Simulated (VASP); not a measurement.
# BaO in VASP: relaxation of the atoms with PBEsol

Aim: the relaxation of the atoms of BaO with PBEsol.

All numbers are computed with VASP 6.6.1; they aren't measurements. Logs are shortened: lines on timing, memory, paths and dates and some standing lists are left out, and cuts for length are marked.

## (1) Starting point

The cell holds a slab with vacuum, 16 atoms: a = 3.912 Å, b = 5.532 Å, c = 27.691 Å, α = 90.00°, β = 90.00°, γ = 90.00°.

The cell was built by a generator and needn't be a form met in nature.

## (2) Relaxation of the atoms, PBEsol

INCAR reads:

```
  PREC = Accurate
  ENCUT = 520
  EDIFF = 1E-6
  ISMEAR = 0
  SIGMA = 0.03
  LREAL = F
  LASPH = T
  NELM = 120
  ALGO = Fast
  ISIF = 2
  LWAVE = F
  LCHARG = F
  LDIPOL = T
  IDIPOL = 3
  DIPOL = 0.5 0.5 0.500
  GGA = PS
  IBRION = 2
  NSW = 90
  EDIFFG = -0.01
  KPAR = 4
```

KPOINTS reads:

```
Automatic mesh
0
Gamma
  7 5 1
```

POSCAR reads:

```
BaO
1.0
    3.9117288200      0.0000000000      0.0000000000
    0.0000000000      5.5320200000      0.0000000000
    0.0000000000      0.0000000000     27.6910479800
Ba O
8 8
Direct
    0.0000000000      0.0000000000      0.2527892800
    0.5000000000      0.5000000000      0.3234204000
    1.0000000000      1.0000000000      0.3940515100
    0.5000000000      0.5000000000      0.4646826300
    1.0000000000      1.0000000000      0.5353173700
    0.5000000000      0.5000000000      0.6059484900
    1.0000000000      0.0000000000      0.6765796000
    0.5000000000      0.5000000000      0.7472107200
    0.0000000000      0.5000000000      0.2527892800
    0.5000000000      0.0000000000      0.3234204000
    0.0000000000      0.5000000000      0.3940515100
    0.5000000000      0.0000000000      0.4646826300
    0.0000000000      0.5000000000      0.5353173700
    0.5000000000      0.0000000000      0.6059484900
    0.0000000000      0.5000000000      0.6765796000
    0.5000000000      0.0000000000      0.7472107200
```

Potentials or basis: VASP PAW PBE potentials, release 64 (Ba_sv, O).

Launch:

```console
> cat potpaw_PBE.64/Ba_sv/POTCAR potpaw_PBE.64/O/POTCAR > POTCAR
> mpirun -np 4 vasp_std > vasp.out
```

OUTCAR:

```text
PREC = Accurate
   ENCUT = 520
   EDIFF = 1E-6
   ISMEAR = 0
   LREAL = F
   LASPH = T
   NELM = 120
   ISIF = 2
   GGA = PS
   IBRION = 2
   NSW = 90
   EDIFFG = -0.01

 ion  position               nearest neighbor table
   1  0.000  0.000  0.253-  10 2.77  10 2.77   9 2.77   9 2.77   3 3.91   2 3.91   2 3.91   2 3.91
                             2 3.91
   2  0.500  0.500  0.323-  11 2.77  11 2.77   9 2.77   9 2.77  10 2.77  10 2.77   4 3.91   3 3.91
                             3 3.91   3 3.91   3 3.91   1 3.91   1 3.91   1 3.91   1 3.91
   3  0.000  0.000  0.394-  10 2.77  10 2.77  12 2.77  12 2.77  11 2.77  11 2.77   1 3.91   2 3.91
                             2 3.91   2 3.91   2 3.91   4 3.91   4 3.91   4 3.91   4 3.91   5 3.91
   4  0.500  0.500  0.465-  11 2.77  11 2.77  12 2.77  12 2.77  13 2.77  13 2.77   2 3.91   3 3.91
                             3 3.91   3 3.91   3 3.91   5 3.91   5 3.91   5 3.91   5 3.91   6 3.91
   5  0.000  0.000  0.535-  14 2.77  14 2.77  13 2.77  13 2.77  12 2.77  12 2.77   7 3.91   6 3.91
                             6 3.91   6 3.91   6 3.91   4 3.91   4 3.91   4 3.91   4 3.91   3 3.91
   6  0.500  0.500  0.606-  15 2.77  15 2.77  13 2.77  13 2.77  14 2.77  14 2.77   8 3.91   7 3.91
                             7 3.91   7 3.91   7 3.91   5 3.91   5 3.91   5 3.91   5 3.91   4 3.91
   7  0.000  0.000  0.677-  14 2.77  14 2.77  16 2.77  16 2.77  15 2.77  15 2.77   5 3.91   6 3.91
                             6 3.91   6 3.91   6 3.91   8 3.91   8 3.91   8 3.91   8 3.91
   8  0.500  0.500  0.747-  15 2.77  15 2.77  16 2.77  16 2.77   6 3.91   7 3.91   7 3.91   7 3.91
                             7 3.91
   9  0.000  0.500  0.253-   2 2.77   2 2.77   1 2.77   1 2.77
  10  0.500  0.000  0.323-   3 2.77   3 2.77   1 2.77   1 2.77   2 2.77   2 2.77
  11  0.000  0.500  0.394-   2 2.77   2 2.77   4 2.77   4 2.77   3 2.77   3 2.77
  12  0.500  0.000  0.465-   3 2.77   3 2.77   4 2.77   4 2.77   5 2.77   5 2.77
  13  0.000  0.500  0.535-   6 2.77   6 2.77   5 2.77   5 2.77   4 2.77   4 2.77
  14  0.500  0.000  0.606-   7 2.77   7 2.77   5 2.77   5 2.77   6 2.77   6 2.77
  15  0.000  0.500  0.677-   6 2.77   6 2.77   8 2.77   8 2.77   7 2.77   7 2.77
  16  0.500  0.000  0.747-   7 2.77   7 2.77   8 2.77   8 2.77

  LATTYP: Found a simple orthorhombic cell.
 ALAT       =     3.9117288200
 B/A-ratio  =     1.4142135753
 C/A-ratio  =     7.0789794626

  Lattice vectors:

 A1 = (   3.9117288200,   0.0000000000,   0.0000000000)
 A2 = (   0.0000000000,   5.5320200000,   0.0000000000)
 A3 = (   0.0000000000,   0.0000000000,  27.6910479800)

Analysis of symmetry for initial positions (statically):
=====================================================================
 Subroutine PRICEL returns:
 Original cell was already a primitive cell.

 Routine SETGRP: Setting up the symmetry group for a
 simple orthorhombic supercell.

 Subroutine GETGRP returns: Found  8 space group operations
 (whereof  4 operations were pure point group operations)
 out of a pool of  8 trial point group operations.

The static configuration has the point symmetry C_2v.
 The point group associated with its full space group is D_2h.

Analysis of symmetry for dynamics (positions and initial velocities):
=====================================================================
 Subroutine PRICEL returns:
 Original cell was already a primitive cell.

 Routine SETGRP: Setting up the symmetry group for a
 simple orthorhombic supercell.

 Subroutine GETGRP returns: Found  8 space group operations
 (whereof  4 operations were pure point group operations)
 out of a pool of  8 trial point group operations.

The dynamic configuration has the point symmetry C_2v.
 The point group associated with its full space group is D_2h.

 Subroutine INISYM returns: Found  8 space group operations
 (whereof  4 operations are pure point group operations),
 and found     1 'primitive' translations

----------------------------------------------------------------------------------------

                                     Primitive cell

  volume of cell :     599.2277

  direct lattice vectors                    reciprocal lattice vectors
     3.911728820  0.000000000  0.000000000     0.255641443  0.000000000  0.000000000
     0.000000000  5.532020000  0.000000000     0.000000000  0.180765796  0.000000000
     0.000000000  0.000000000 27.691047980     0.000000000  0.000000000  0.036112754

  length of vectors
     3.911728820  5.532020000 27.691047980     0.255641443  0.180765796  0.036112754

[... 100 lines left out ...]
   NFREE  =      1    steps in history (QN), initial steepest desc. (CG)
   ISIF   =      2    stress and relaxation
   ISYM   =      2    0-nonsym 1-usesym 2-fastsym
   POTIM  = 0.5000    time-step for ionic-motion
   TEBEG  =    0.0;   TEEND  =   0.0 temperature during run
   PSTRESS=    0.0 pullay stress
   NELECT =     128.0000    total number of electrons
   NUPDOWN=      -1.0000    fix difference up-down
   EMIN   =  10.00;   EMAX   =-10.00  energy-range for DOS
   EFERMI =   0.00;   METHOD = LEGACY
   ISMEAR =     0;   SIGMA  =   0.03  broadening in eV -4-tet -1-fermi 0-gaus
   EFERMI_NEDOS =   21; number of points for ismear=-14 and -15
   IALGO  =     68    algorithm
   IMIX   =      4    mixing-type and parameters
     AMIX     =   0.40;   BMIX     =  1.00
     AMIX_MAG =   1.60;   BMIX_MAG =  1.00
  volume/ion in A,a.u.               =      37.45       252.74
  Fermi-wavevector in a.u.,A,eV,Ry     =   0.978620  1.849324 13.030267  0.957698
  Thomas-Fermi vector in A             =   2.109410
   LORBIT       =      0    0 simple, 1 ext, 2 COOP (PROOUT), +10 PAW based schemes
   GGA     = PS    functional components
   LHFCALC =     F    Hartree Fock is set to
   AEXX    =    0.0000 exact exchange contribution
   IVDW    =     0    specifies the selected vdW correction
   LEPSILON=     F    determine dielectric tensor
   LRPA    =     F    only Hartree local field effects (RPA)
 conjugate gradient relaxation of ions
 non-spin polarized calculation
 RMM-DIIS sequential band-by-band and
 Gauss-broadening in eV      SIGMA  =   0.03
  energy-cutoff  :      520.00
  volume of cell :      599.23
 maximum number of plane-waves:     16169
 NGX is ok and might be reduce to    30
   NGX = 15   NGY = 21   NGZ =103

--------------------------------------- Ionic step        1  -------------------------------------------

 number of electron     128.0000000 magnetization

 Free energy of the ion-electron system (eV)
  ---------------------------------------------------
  ext. energy  EPLUGINS =         0.00000000
  ---------------------------------------------------
  free energy    TOTEN  =       -96.29713137 eV

  energy without entropy =      -96.29713137  energy(sigma->0) =      -96.29713137

------------------------ aborting loop because EDIFF is reached ----------------------------------------

  FORCE on cell =-STRESS in cart. coord.  units (eV):
  Direction    XX          YY          ZZ          XY          YZ          ZX
  --------------------------------------------------------------------------------------
  -------------------------------------------------------------------------------------
  Total        0.1829701    -10.2386196     -4.8564212      0.0000000      0.0000000      0.0000000
  in kB        0.4892140    -27.3753776    -12.9847937      0.0000000      0.0000000      0.0000000
  external PRESSURE =     -13.2903191 kB  Pullay stress =       0.0000000 kB
[... 87 lines left out ...]
--------------------------------------- Ionic step        3  -------------------------------------------

 number of electron     128.0000000 magnetization

 E-fermi :  -0.0017     XC(G=0):  -6.0735

 val. band max:       -0.1530427207   @ k =   0.4286   0.0000   0.0000
 cond. band min:       1.5164423203   @ k =   0.0000   0.0000   0.0000
 fundamental gap:      1.6694850409
 Fermi energy:        -0.0016585993

 k-point     1 :       0.0000    0.0000    0.0000
  band No.  band energies     occupation
      1     -27.1878      2.00000
      2     -27.1878      2.00000
      3     -26.1433      2.00000
      4     -26.1186      2.00000
      5     -25.7480      2.00000
      6     -25.6077      2.00000
[... 980 lines left out ...]
  FREE ENERGIE OF THE ION-ELECTRON SYSTEM (eV)
  ---------------------------------------------------
  free  energy   TOTEN  =       -96.8699487039 eV

  energy  without entropy=      -96.8699487039  energy(sigma->0) =      -96.86994870

[... ionic steps 4 to 13 ...]

--------------------------------------- Ionic step       14  -------------------------------------------

 number of electron     128.0000000 magnetization

------------------------ aborting loop because EDIFF is reached ----------------------------------------
[... 89 lines left out ...]
  FREE ENERGIE OF THE ION-ELECTRON SYSTEM (eV)
  ---------------------------------------------------
  free  energy   TOTEN  =       -97.1196943112 eV

  energy  without entropy=      -97.1196943112  energy(sigma->0) =      -97.11969431

 dipolmoment           0.000000      0.000000      0.000000 electrons x Angstroem

--------------------------------------- Ionic step       16  -------------------------------------------

 number of electron     128.0000000 magnetization

 dipolmoment           0.000000      0.000000     -0.000000 electrons x Angstroem

 Free energy of the ion-electron system (eV)
  ---------------------------------------------------
  ext. energy  EPLUGINS =         0.00000000
  ---------------------------------------------------
  free energy    TOTEN  =       -97.11974128 eV

  energy without entropy =      -97.11974128  energy(sigma->0) =      -97.11974128

 E-fermi :   0.0436     XC(G=0):  -6.0708

 val. band max:       -0.1363399709   @ k =   0.4286   0.0000   0.0000
 cond. band min:       1.5778540588   @ k =   0.0000   0.0000   0.0000
 fundamental gap:      1.7141940297
 Fermi energy:         0.0436316448

 k-point     1 :       0.0000    0.0000    0.0000
  band No.  band energies     occupation
      1     -26.7577      2.00000
      2     -26.7577      2.00000
      3     -26.2383      2.00000
      4     -26.2019      2.00000
      5     -25.9382      2.00000
      6     -25.8128      2.00000
[... 937 lines left out ...]
     75       4.5040      0.00000
     76       4.5477      0.00000

------------------------ aborting loop because EDIFF is reached ----------------------------------------

 vacuum level on the upper side and lower side of the slab       (xc-potential included)        -0.210        -0.210

  FORCE on cell =-STRESS in cart. coord.  units (eV):
  Direction    XX          YY          ZZ          XY          YZ          ZX
  --------------------------------------------------------------------------------------
  -------------------------------------------------------------------------------------
  Total        3.6942973     -7.9953378     -0.0848550      0.0000000      0.0000000      0.0000000
  in kB        9.8775800    -21.3774317     -0.2268799      0.0000000      0.0000000      0.0000000
  external PRESSURE =      -3.9089105 kB  Pullay stress =       0.0000000 kB
[... 31 lines left out ...]
  FREE ENERGIE OF THE ION-ELECTRON SYSTEM (eV)
  ---------------------------------------------------
  free  energy   TOTEN  =       -97.1197412805 eV

  energy  without entropy=      -97.1197412805  energy(sigma->0) =      -97.11974128

 reached required accuracy - stopping structural energy minimisation

 vacuum level on the upper side and lower side of the slab         2.413         2.413
```

Wall time 35 min (4 MPI ranks of Intel Xeon 6975P-C (Granite Rapids), shared host); peak memory 0.88 GiB.

Results:

```
Free energy                  : -97.1197 eV
Energy gained by relaxing    : 51.4 meV/atom
Ionic steps                  : 16
Largest force after relaxing : 0.009 eV/Å
Band gap on the k mesh       : 1.71 eV, indirect (least direct gap 1.88 eV)
```

Forces in eV/Å, atoms in the order of the input:
```
Ba   0.000  0.000 -0.001
Ba   0.000  0.000 -0.005
Ba   0.000  0.000 -0.009
Ba   0.000  0.000  0.002
Ba   0.000  0.000 -0.002
Ba   0.000  0.000  0.009
Ba   0.000  0.000  0.005
Ba   0.000  0.000  0.001
O    0.000  0.000  0.001
O    0.000  0.000 -0.004
O    0.000  0.000  0.004
O    0.000  0.000  0.000
O    0.000  0.000  0.000
O    0.000  0.000 -0.004
O    0.000  0.000  0.004
O    0.000  0.000 -0.001
```

The path:
```tsv
step	energy change (eV)	largest force (eV/Å)	pressure (GPa)
1	0.0000	1.0991	-1.33
2	-0.2460	0.8691	-1.21
3	-0.5728	0.7012	-0.48
4	-0.6817	0.4023	-0.20
5	-0.6886	0.4241	-0.10
6	-0.7458	0.2503	-0.24
7	-0.7770	0.2557	-0.42
8	-0.8038	0.1489	-0.44
9	-0.8077	0.2218	-0.44
10	-0.8218	0.0580	-0.38
11	-0.8219	0.0486	-0.39
12	-0.8224	0.0227	-0.39
13	-0.8224	0.0206	-0.39
14	-0.8226	0.0125	-0.39
15	-0.8226	0.0148	-0.40
16	-0.8226	0.0087	-0.39
```

Final structure:
```
CELL_PARAMETERS angstrom
3.91173 0.00000 0.00000
0.00000 5.53202 0.00000
0.00000 0.00000 27.69105
ATOMIC_POSITIONS crystal
Ba 0.00000 0.00000 0.25328
Ba 0.50000 0.50000 0.32095
Ba 0.00000 0.00000 0.39376
Ba 0.50000 0.50000 0.46471
Ba 0.00000 0.00000 0.53529
Ba 0.50000 0.50000 0.60624
Ba 0.00000 0.00000 0.67905
Ba 0.50000 0.50000 0.74672
O 0.00000 0.50000 0.26383
O 0.50000 0.00000 0.31163
O 0.00000 0.50000 0.40146
O 0.50000 0.00000 0.45747
O 0.00000 0.50000 0.54253
O 0.50000 0.00000 0.59854
O 0.00000 0.50000 0.68837
O 0.50000 0.00000 0.73617
```

Levels at points of the mesh, in eV from the valence-band top:
| k point | band 62 | band 63 | band 64 | band 65 | band 66 | band 67 |
| --- | --- | --- | --- | --- | --- | --- |
| (0.00, 0.00, 0.00) | -0.18 | -0.16 | -0.16 | 1.71 | 1.74 | 2.39 |

Caveat: the PAW data sets were made with another functional, which shifts forces and pressure a little; spin-orbit coupling is left out, which moves the levels of the heavy elements.
